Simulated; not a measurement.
Two states of GdClO

```
CELL_PARAMETERS angstrom
3.97139 0.00000 0.00000
0.00000 3.97139 0.00000
0.00000 0.00000 6.71260
ATOMIC_POSITIONS crystal
Gd 0.00000 0.50000 0.18000
Gd 0.50000 0.00000 0.82000
O 0.00000 0.00000 0.00000
O 0.50000 0.50000 0.00000
Cl 0.00000 0.50000 0.64000
Cl 0.50000 0.00000 0.36000
```

The numbers come from plane-wave PAW DFT: PBE, with U_eff = 2.54 eV on Gd f (all-electron-ortho-atomic projectors), 420 eV, 5×5×3 Γ-centred k points, methfessel-paxton occupations (width 0.0725 eV). Nothing was relaxed.

State A: Gd1 up, Gd2 down (collinear spin). State B: Gd1 up, Gd2 up (collinear spin).

Task: Compare the two self-consistent states.

Result: They are level within 1 meV an atom.

```csv
state,free energy (meV/atom),largest moment in a small sphere (μB),net moment (μB/cell),gap on mesh (eV),pressure (GPa),largest force (eV/Å)
A,0.0,6.84,0.00,3.68,-1.2,1.25
B,0.9,6.84,14.00,3.51,-1.2,1.23
```

Origin: a known structure type with other elements, at an estimated volume, so it need not be a known compound. Caveats: an odd or shifted mesh can miss the band edges, so this level's true gap may be smaller.

Of two timed runs behind this (inputs of 6 atoms), the shorter took 38 s of wall time and the longer 59 s, on one thread (processor not recorded). The program was a development build.
